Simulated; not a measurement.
**Hf$_{2}$SnSe$_{6}$ (P-3m1) at 2 levels of theory**

One geometry, relaxed with PBE; plane waves with PAW potentials, scalar-relativistic. No spin polarisation. Gaps are the least over mesh and band path; pressure is positive in compression.

```cif
data_structure
_symmetry_space_group_name_H-M 'P-3m1'
_symmetry_Int_Tables_number 164
_cell_length_a 3.8051
_cell_length_b 3.8051
_cell_length_c 21.1926
_cell_angle_alpha 90.000
_cell_angle_beta 90.000
_cell_angle_gamma 120.000
_cell_volume 265.73
loop_
_atom_site_label
_atom_site_type_symbol
_atom_site_symmetry_multiplicity
_atom_site_Wyckoff_symbol
_atom_site_fract_x
_atom_site_fract_y
_atom_site_fract_z
_atom_site_occupancy
Hf1 Hf 2 c 0.00000 0.00000 0.33433 1
Sn1 Sn 1 a 0.00000 0.00000 0.00000 1
Se1 Se 2 d 0.66667 0.33333 0.26061 1
Se2 Se 2 d 0.66667 0.33333 0.59198 1
Se3 Se 2 d 0.66667 0.33333 0.92375 1
```

```json
{"level": "PBE", "cutoff (eV)": "420", "k mesh": "12×12×2", "gap (eV)": "0.45", "pressure (GPa)": "0.0"}
```

Question: What comes out on the same cell with LDA?

Answer:
| level | cutoff (eV) | k mesh | gap (eV) | pressure (GPa) |
| --- | --- | --- | --- | --- |
| LDA | 420 | 12×12×2 | 0.31 | -4.3 |

Spin-orbit coupling matters for the bands of heavy elements and is left out. The cell holds layers, chains or molecules and no dispersion correction was added, so their binding is poorly described.

The structure comes from a generated guess; another structure or a mixture of phases may lie lower.

Wall-clock times with 9 atoms in the input, where recorded: PBE single point, 3.1 min; LDA single point, 3.2 min; PBE cell relaxation, 4.5 min. They ran on one thread of Intel Xeon 6975P-C (Granite Rapids). The times give a sense of scale, and aren't a controlled comparison. The hosts were shared, so the times are rough. The program was a development build.
